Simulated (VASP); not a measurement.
# CuO (Pm-3m) in VASP: further runs

One crystal, CuO, is run at these levels: r2SCAN; tasks: equation of state, elastic constants.

All numbers are computed with VASP 6.6.1; they aren't measurements. Logs are shortened: lines on timing, memory, paths and dates and some standing lists are left out, and cuts for length are marked.

### 1 The crystal as given

The structure is cubic, space group Pm-3m (No. 221). Conventional cell: a = 2.553 Å, b = 2.553 Å, c = 2.553 Å, α = 90.00°, β = 90.00°, γ = 90.00°. Cu (site symmetry m-3m) is surrounded by 8 O at 2.21 Å. O (site symmetry m-3m) is surrounded by 8 Cu at 2.21 Å.

Measurements of this composition are mostly on another form, of space group No. 15.

### 2 Equation of state, r2SCAN, 7.82 Å³/atom (volume scaled by 0.94)

File INCAR:

```
  PREC = Accurate
  ENCUT = 520
  EDIFF = 1E-7
  ISMEAR = -1
  SIGMA = 0.05
  LREAL = False
  LASPH = True
  NELM = 100
  ALGO = Normal
  ISIF = 2
  LWAVE = False
  LCHARG = False
  METAGGA = R2SCAN
  LMIXTAU = True
```

File KPOINTS:

```
Automatic mesh
0
Gamma
  10 10 10
```

File POSCAR:

```
CuO
1.0
    2.5004431193      0.0000000000      0.0000000000
    0.0000000000      2.5004431193      0.0000000000
    0.0000000000      0.0000000000      2.5004431193
Cu O
1 1
Direct
    0.0000000000      0.0000000000      0.0000000000
    0.5000000000      0.5000000000      0.5000000000
```

Potentials or basis: VASP PAW PBE potentials, release 64 (Cu, O).

On the command line:

```
cat potpaw_PBE.64/Cu/POTCAR potpaw_PBE.64/O/POTCAR > POTCAR
mpirun -np 1 vasp_std > vasp.out
```

OUTCAR:

```text
PREC = Accurate
   ENCUT = 520
   EDIFF = 1E-7
   ISMEAR = -1
   LREAL = False
   LASPH = True
   NELM = 100
   ISIF = 2
   METAGGA = R2SCAN

 Found     56 irreducible k-points:

 Following reciprocal coordinates:
            Coordinates               Weight
  0.000000  0.000000  0.000000      1.000000
  0.100000  0.000000  0.000000      6.000000
  0.200000  0.000000  0.000000      6.000000
  0.300000  0.000000  0.000000      6.000000
  0.400000  0.000000  0.000000      6.000000
  0.500000  0.000000  0.000000      3.000000
   k-points           NKPTS =     56   k-points in BZ     NKDIM =     56   number of bands    NBANDS=     12
   number of dos      NEDOS =    301   number of ions     NIONS =      2
   total plane-waves  NPLWV =   8000
   dimension x,y,z NGX =    20 NGY =   20 NGZ =   20
   dimension x,y,z NGXF=    40 NGYF=   40 NGZF=   40
   ions per type =               1   1
   NGX,Y,Z   is equivalent  to a cutoff of  13.30, 13.30, 13.30 a.u.
   NGXF,Y,Z  is equivalent  to a cutoff of  26.59, 26.59, 26.59 a.u.
 SYSTEM =  unknown system
   PREC   = accura    normal or accurate (medium, high low for compatibility)
   ISTART =      0    job   : 0-new  1-cont  2-samecut
   ICHARG =      2    charge: 1-file 2-atom 10-const
   ISPIN  =      1    spin polarized calculation?
   LNONCOLLINEAR =      F non collinear calculations
   LSORBIT =      F    spin-orbit coupling
   LASPH  =      T    aspherical Exc in radial PAW
   ENCUT  =  520.0 eV  38.22 Ry    6.18 a.u.   4.65  4.65  4.65*2*pi/ulx,y,z
   NELM   =    100;   NELMIN=  2; NELMDL= -5     # of ELM steps
   EDIFF  = 0.1E-06   stopping-criterion for ELM
   LREAL  =      F    real-space projection
   EDIFFG = 0.1E-05   stopping-criterion for IOM
   NSW    =      0    number of steps for IOM
   IBRION =     -1    ionic relax: 0-MD 1-quasi-New 2-CG
   NFREE  =      0    steps in history (QN), initial steepest desc. (CG)
   ISIF   =      2    stress and relaxation
   ISYM   =      2    0-nonsym 1-usesym 2-fastsym
   POTIM  = 0.5000    time-step for ionic-motion
   TEBEG  =    0.0;   TEEND  =   0.0 temperature during run
   PSTRESS=    0.0 pullay stress
   NELECT =      17.0000    total number of electrons
   NUPDOWN=      -1.0000    fix difference up-down
   EMIN   =  10.00;   EMAX   =-10.00  energy-range for DOS
   EFERMI =   0.00;   METHOD = LEGACY
   ISMEAR =    -1;   SIGMA  =   0.05  broadening in eV -4-tet -1-fermi 0-gaus
   EFERMI_NEDOS =   21; number of points for ismear=-14 and -15
   IALGO  =     38    algorithm
   IMIX   =      4    mixing-type and parameters
     AMIX     =   0.40;   BMIX     =  1.00
     AMIX_MAG =   1.60;   BMIX_MAG =  1.00
  volume/ion in A,a.u.               =       7.82        52.75
  Fermi-wavevector in a.u.,A,eV,Ry     =   1.683478  3.181312 38.560255  2.834099
  Thomas-Fermi vector in A             =   2.766672
   LORBIT       =      0    0 simple, 1 ext, 2 COOP (PROOUT), +10 PAW based schemes
   METAGGA = R2SCAN    functional components
   LHFCALC =     F    Hartree Fock is set to
   AEXX    =    0.0000 exact exchange contribution
   IVDW    =     0    specifies the selected vdW correction
   LEPSILON=     F    determine dielectric tensor
   LRPA    =     F    only Hartree local field effects (RPA)
 non-spin polarized calculation
  energy-cutoff  :      520.00
  volume of cell :       15.63
 maximum number of plane-waves:       441
 NGX is ok and might be reduce to    20
   NGX =  9   NGY =  9   NGZ =  9

 number of electron      17.0000020 magnetization

 Free energy of the ion-electron system (eV)
  ---------------------------------------------------
  ext. energy  EPLUGINS =         0.00000000
  ---------------------------------------------------
  free energy    TOTEN  =       -16.76384780 eV

  energy without entropy =      -16.74413833  energy(sigma->0) =      -16.75399306

 E-fermi :   8.3838     XC(G=0): -14.5474

 val. band max:        8.3272333574   @ k =   0.5000   0.3000   0.1000
 cond. band min:       8.3980322063   @ k =   0.5000   0.4000   0.2000
 fundamental gap:      0.0707988489
 Fermi energy:         8.3837569546

 k-point     1 :       0.0000    0.0000    0.0000
  band No.  band energies     occupation
      1     -13.4184      2.00000
      2       4.2966      2.00000
      3       4.2966      2.00000
      4       5.9638      2.00000
      5       5.9638      2.00000
      6       5.9638      2.00000
      7       6.4824      2.00000
      8       6.4824      2.00000
      9       6.4824      2.00000
     10      10.6621      0.00000
     11      25.7533      0.00000
     12      25.7533      0.00000

 k-point     2 :       0.1000    0.0000    0.0000
  band No.  band energies     occupation
      1     -13.2925      2.00000
      2       3.9001      2.00000
      3       4.3280      2.00000
      4       5.5081      2.00000
      5       5.5081      2.00000
      6       5.6548      2.00000
      7       6.4900      2.00000
      8       6.9884      2.00000
      9       6.9884      2.00000
     10      11.3635      0.00000
     11      25.2516      0.00000
     12      25.8449      0.00000

 k-point     3 :       0.2000    0.0000    0.0000
  band No.  band energies     occupation
      1     -12.9413      2.00000
      2       2.4736      2.00000
      3       4.4110      2.00000
      4       4.9566      2.00000
      5       4.9566      2.00000
      6       5.7855      2.00000
      7       6.5100      2.00000
      8       7.6784      2.00000
      9       7.6784      2.00000
     10      12.7050      0.00000
     11      23.8206      0.00000
     12      26.1177      0.00000

 k-point     4 :       0.3000    0.0000    0.0000
  band No.  band energies     occupation
      1     -12.4554      2.00000
      2       0.8171      2.00000
      3       4.5152      2.00000
      4       4.5224      2.00000
      5       4.5224      2.00000
      6       6.2972      2.00000
      7       6.5349      2.00000
      8       8.2994      1.68750
      9       8.2994      1.68750
     10      14.1057      0.00000
     11      21.8301      0.00000
     12      26.5501      0.00000

 k-point     5 :       0.4000    0.0000    0.0000
  band No.  band energies     occupation
      1     -12.0054      2.00000
      2      -0.4299      2.00000
      3       4.2467      2.00000
      4       4.2467      2.00000
      5       4.6009      2.00000
      6       6.5550      2.00000
      7       6.7872      2.00000
      8       8.7403      0.00160
      9       8.7403      0.00160
     10      15.5224      0.00000
     11      19.7643      0.00000
     12      27.0377      0.00000

 k-point     6 :       0.5000    0.0000    0.0000
  band No.  band energies     occupation
      1     -11.8157      2.00000
      2      -0.8973      2.00000
      3       4.1523      2.00000
      4       4.1523      2.00000
      5       4.6340      2.00000
      6       6.5627      2.00000
      7       6.9872      2.00000
      8       8.9015      0.00006
      9       8.9015      0.00006
     10      16.5430      0.00000
     11      18.4698      0.00000
     12      27.2839      0.00000

 [... further k-points ...]

------------------------ aborting loop because EDIFF is reached ----------------------------------------

  FORCE on cell =-STRESS in cart. coord.  units (eV):
  Direction    XX          YY          ZZ          XY          YZ          ZX
  --------------------------------------------------------------------------------------
  -------------------------------------------------------------------------------------
  Total        3.0994636      3.0994636      3.0994636      0.0000000     -0.0000000     -0.0000000
  in kB      317.6480433    317.6480433    317.6480433      0.0000000     -0.0000000     -0.0000000
  external PRESSURE =     317.6480433 kB  Pullay stress =       0.0000000 kB

 VOLUME and BASIS-vectors are now :
 -----------------------------------------------------------------------------
  energy-cutoff  :      520.00
  volume of cell :       15.63
      direct lattice vectors                 reciprocal lattice vectors
     2.500443119  0.000000000  0.000000000     0.399929113  0.000000000  0.000000000
     0.000000000  2.500443119  0.000000000     0.000000000  0.399929113  0.000000000
     0.000000000  0.000000000  2.500443119     0.000000000  0.000000000  0.399929113

 POSITION                                       TOTAL-FORCE (eV/Angst)
 -----------------------------------------------------------------------------------
      0.00000      0.00000      0.00000         0.000000      0.000000      0.000000
      1.25022      1.25022      1.25022         0.000000      0.000000      0.000000
 -----------------------------------------------------------------------------------
    total drift:                                0.000000      0.000000      0.000000

  FREE ENERGIE OF THE ION-ELECTRON SYSTEM (eV)
  ---------------------------------------------------
  free  energy   TOTEN  =       -16.7638478021 eV

  energy  without entropy=      -16.7441383276  energy(sigma->0) =      -16.75399306
```

It took 42 s on 1 thread of Intel Xeon Platinum 8259CL at 2.50GHz (Skylake/Cascade Lake), shared host; peak memory 0.13 GiB.

What came out:

```yaml
Free_energy: -16.7638 eV
Pressure: 31.8 GPa
Band_gap_on_the_k_mesh: none (metal or under the smearing width)
```

Caveat: the PAW data sets were made with another functional, which shifts forces and pressure a little; an odd number of electrons without spin polarisation forces a metal; a magnetic or distorted state may lie lower; the run has no spin polarisation; semilocal functionals often make such compounds metallic where correlation or magnetic order opens a gap, which also shifts bond lengths.

### 3 Equation of state, r2SCAN, 7.98 Å³/atom (volume scaled by 0.96)

File INCAR:

```
PREC = Accurate ; ENCUT = 520
EDIFF = 1E-6 ; ISMEAR = -1
SIGMA = 0.05 ; LREAL = F
LASPH = T ; NELM = 100
ALGO = Normal ; ISIF = 2
LWAVE = F ; LCHARG = F
METAGGA = R2SCAN ; LMIXTAU = T
```

File KPOINTS:

```
regular mesh
0
Gamma
  10 10 10
```

File POSCAR:

```
CuO
1.0
    2.5180524539      0.0000000000      0.0000000000
    0.0000000000      2.5180524539      0.0000000000
    0.0000000000      0.0000000000      2.5180524539
Cu O
1 1
Direct
    0.0000000000      0.0000000000      0.0000000000
    0.5000000000      0.5000000000      0.5000000000
```

Potentials or basis: VASP PAW PBE potentials, release 64 (Cu, O).

On the command line:

```
cat potpaw_PBE.64/Cu/POTCAR potpaw_PBE.64/O/POTCAR > POTCAR
mpirun -np 1 vasp_std > vasp.out
```

It took 41 s on 1 thread of Intel Xeon Platinum 8259CL at 2.50GHz (Skylake/Cascade Lake), shared host; peak memory 0.13 GiB.

The run converged. Its results:

| Property | Result |
| --- | --- |
| Free energy | -16.8231 eV |
| Pressure | 25.0 GPa |
| Band gap on the k mesh | none (metal or under the smearing width) |

Caveat: the PAW data sets were made with another functional, which shifts forces and pressure a little; an odd number of electrons without spin polarisation forces a metal; a magnetic or distorted state may lie lower; the run has no spin polarisation; semilocal functionals often make such compounds metallic where correlation or magnetic order opens a gap, which also shifts bond lengths.

### 4 Equation of state, r2SCAN, 8.15 Å³/atom (volume scaled by 0.98)

File INCAR:

```
PREC     = Accurate       # precision mode
ENCUT    = 520            # plane-wave cutoff, eV
EDIFF    = 1E-6           # SCF threshold, eV
ISMEAR   = -1             # smearing method
SIGMA    = 0.05           # smearing width, eV
LREAL    = F              # projectors in reciprocal space
LASPH    = T              # aspherical terms in the spheres
NELM     = 60             # most SCF steps
ALGO     = Normal         # electronic algorithm
ISIF     = 2              # what is computed and relaxed
LWAVE    = F              # write WAVECAR
LCHARG   = F              # write CHGCAR
METAGGA  = R2SCAN         # meta-GGA
LMIXTAU  = T
```

KPOINTS is that of step 3.

File POSCAR:

```
CuO
1.0
    2.5354188817      0.0000000000      0.0000000000
    0.0000000000      2.5354188817      0.0000000000
    0.0000000000      0.0000000000      2.5354188817
Cu O
1 1
Direct
    0.0000000000      0.0000000000      0.0000000000
    0.5000000000      0.5000000000      0.5000000000
```

On the command line:

```
cat potpaw_PBE.64/Cu/POTCAR potpaw_PBE.64/O/POTCAR > POTCAR
mpirun -np 1 vasp_std > vasp.out
```

Wall time 46 s (1 thread of Intel Xeon Platinum 8259CL at 2.50GHz (Skylake/Cascade Lake), shared host); peak memory 0.13 GiB.

Results (log left out):

```
Free energy            : -16.8688 eV
Pressure               : 18.6 GPa
Band gap on the k mesh : none (metal or under the smearing width)
```

Caveat: the PAW data sets were made with another functional, which shifts forces and pressure a little; an odd number of electrons without spin polarisation forces a metal; a magnetic or distorted state may lie lower; the run has no spin polarisation; semilocal functionals often make such compounds metallic where correlation or magnetic order opens a gap, which also shifts bond lengths.

### 5 Equation of state, r2SCAN, 8.48 Å³/atom (volume scaled by 1.02)

File INCAR:

```
ALGO = Normal
EDIFF = 1E-6
ENCUT = 520
ISIF = 2
ISMEAR = -1
LASPH = True
LCHARG = False
LMIXTAU = True
LREAL = False
LWAVE = False
METAGGA = R2SCAN
NELM = 100
PREC = Accurate
SIGMA = 0.05
```

File KPOINTS:

```
k-points
0
Gamma
  10 10 10
```

File POSCAR:

```
CuO
1.0
    2.5694554113      0.0000000000      0.0000000000
    0.0000000000      2.5694554113      0.0000000000
    0.0000000000      0.0000000000      2.5694554113
Cu O
1 1
Direct
    0.0000000000      0.0000000000      0.0000000000
    0.5000000000      0.5000000000      0.5000000000
```

On the command line:

```
cat potpaw_PBE.64/Cu/POTCAR potpaw_PBE.64/O/POTCAR > POTCAR
mpirun -np 1 vasp_std > vasp.out
```

Wall time 43 s (1 thread of Intel Xeon Platinum 8259CL at 2.50GHz (Skylake/Cascade Lake), shared host); peak memory 0.13 GiB.

Results (log left out):

```yaml
Free_energy: -16.9244 eV
Pressure: 8.0 GPa
Band_gap_on_the_k_mesh: none (metal or under the smearing width)
```

Caveat: the PAW data sets were made with another functional, which shifts forces and pressure a little; an odd number of electrons without spin polarisation forces a metal; a magnetic or distorted state may lie lower; the run has no spin polarisation; semilocal functionals often make such compounds metallic where correlation or magnetic order opens a gap, which also shifts bond lengths.

### 6 Equation of state, r2SCAN, 8.65 Å³/atom (volume scaled by 1.04)

File INCAR:

```
  ALGO = Normal
  EDIFF = 1E-6
  ENCUT = 520
  ISIF = 2
  ISMEAR = -1
  LASPH = True
  LCHARG = False
  LMIXTAU = True
  LREAL = False
  LWAVE = False
  METAGGA = R2SCAN
  NELM = 100
  PREC = Accurate
  SIGMA = 0.05
```

KPOINTS is that of step 5.

File POSCAR:

```
CuO
1.0
    2.5861406542      0.0000000000      0.0000000000
    0.0000000000      2.5861406542      0.0000000000
    0.0000000000      0.0000000000      2.5861406542
Cu O
1 1
Direct
    0.0000000000      0.0000000000      0.0000000000
    0.5000000000      0.5000000000      0.5000000000
```

Potentials or basis: VASP PAW PBE potentials, release 64 (Cu, O).

On the command line:

```
cat potpaw_PBE.64/Cu/POTCAR potpaw_PBE.64/O/POTCAR > POTCAR
mpirun -np 1 vasp_std > vasp.out
```

Wall time 43 s (1 thread of Intel Xeon Platinum 8259CL at 2.50GHz (Skylake/Cascade Lake), shared host); peak memory 0.13 GiB.

The run converged. Its results:

- Free energy: -16.9369 eV
- Pressure: 3.6 GPa
- Band gap on the k mesh: none (metal or under the smearing width)

Caveat: the PAW data sets were made with another functional, which shifts forces and pressure a little; an odd number of electrons without spin polarisation forces a metal; a magnetic or distorted state may lie lower; the run has no spin polarisation; semilocal functionals often make such compounds metallic where correlation or magnetic order opens a gap, which also shifts bond lengths.

### 7 Equation of state, r2SCAN, 8.81 Å³/atom (volume scaled by 1.06)

File INCAR:

```
SYSTEM = CuO
PREC = Accurate
ENCUT = 520
EDIFF = 1E-7
ISMEAR = -1
SIGMA = 0.05
LREAL = .FALSE.
LASPH = .TRUE.
NELM = 80
ALGO = Normal
ISIF = 2
LWAVE = .FALSE.
LCHARG = .FALSE.
METAGGA = R2SCAN
LMIXTAU = .TRUE.
```

File KPOINTS:

```
regular mesh
0
G
  10 10 10
  0 0 0
```

File POSCAR:

```
CuO
1.0
    2.6026133318      0.0000000000      0.0000000000
    0.0000000000      2.6026133318      0.0000000000
    0.0000000000      0.0000000000      2.6026133318
Cu O
1 1
Direct
    0.0000000000      0.0000000000      0.0000000000
    0.5000000000      0.5000000000      0.5000000000
```

On the command line:

```
cat potpaw_PBE.64/Cu/POTCAR potpaw_PBE.64/O/POTCAR > POTCAR
mpirun -np 1 vasp_std > vasp.out
```

Wall time 49 s (1 thread of Intel Xeon Platinum 8259CL at 2.50GHz (Skylake/Cascade Lake), shared host); peak memory 0.13 GiB.

It converged, with:

```
Free energy            : -16.9408 eV
Pressure               : -0.4 GPa
Band gap on the k mesh : none (metal or under the smearing width)
```

Caveat: the PAW data sets were made with another functional, which shifts forces and pressure a little; an odd number of electrons without spin polarisation forces a metal; a magnetic or distorted state may lie lower; the run has no spin polarisation; semilocal functionals often make such compounds metallic where correlation or magnetic order opens a gap, which also shifts bond lengths.

[end of part 1 of 2]
